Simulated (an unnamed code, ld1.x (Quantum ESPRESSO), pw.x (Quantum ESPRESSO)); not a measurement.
**Equation-of-state test of one TM potential (aluminium)**

Al (Z = 13), norm-conserving Troullier–Martins (Kleinman–Bylander form), made with ld1.x (Quantum ESPRESSO) 7.5 (PBE, scalar-relativistic). Core [Ne], reference 3s2 3p1. Waves: 3s (bound): rc 1.95 bohr; 3p (bound): rc 1.85 bohr; 3d channel at -0.2 Ry: rc 2.10 bohr. Local part: the d channel. Core correction: none.

Atomic tests: cutoffs needed: 10 Ry and 30 Ry (the cutoffs (Ry, on a coarse ladder) from which the occupation-weighted sum of valence levels, in a spherical-Bessel basis at the reference potential, stays within 10 and 1 mRy of its value at 400 Ry); ghost test: no extra level below or beside the all-electron valence levels (s, p, d, f tested) (spherical-Bessel basis up to 400 Ry, 20 bohr box); largest excitation error: +35 meV (all-electron minus pseudo) for 3s0 3p3, out of 7 test configurations.

Crystal test: fcc Al in pw.x 7.5, no spin, 14³ k-points, Fermi–Dirac smearing 0.01 Ry, cutoffs 40/160 Ry. The reference is all-electron LAPW (unnamed code) with the same functional, mesh and smearing; V0 and B0 come from Birch–Murnaghan fits to the pressures at five volumes. Errors are pseudo minus all-electron; Δ is the rms difference of the E(V) curves that follow from these fits, minima aligned, over ±6 % about the mean V0. Mesh and smearing are coarse, so the numbers serve the comparison and aren't converged zero-temperature values; the lattice is a test structure that the element need not adopt.

All-electron: a0 = 4.040 Å (V0 = 16.49 Å³/atom), B0 = 76.6 GPa.

Question: How far does the potential miss the all-electron equation of state?

Answer: mean pressure error (GPa): +0.39; a0 (Å): 4.047; a0 error (%): +0.17; B0 error (%): -1.8; Δ (meV/atom): 1.4.

```csv
V (Å³/atom),P all-electron (GPa),P pseudo (GPa)
15.701,4.22,4.63
16.114,1.87,2.27
16.527,-0.17,0.22
16.940,-1.94,-1.56
17.353,-3.46,-3.10
```

Question: At the middle volume, how do free energy and pressure move when the wave cutoff is lowered (ecutrho kept at four times it)?

Answer:

| cutoff (Ry) | shift of F (meV/atom) | shift of P (GPa) |
| --- | --- | --- |
| 18 | +49.6 | -0.11 |
| 24 | +19.4 | -0.56 |
| 32 | +1.6 | -0.14 |

The run at the middle volume (104 k-points, 7 iterations) took about 5.5 s on one core of a shared host (Neoverse-V1, 32 threads, 247 GiB, load 25).
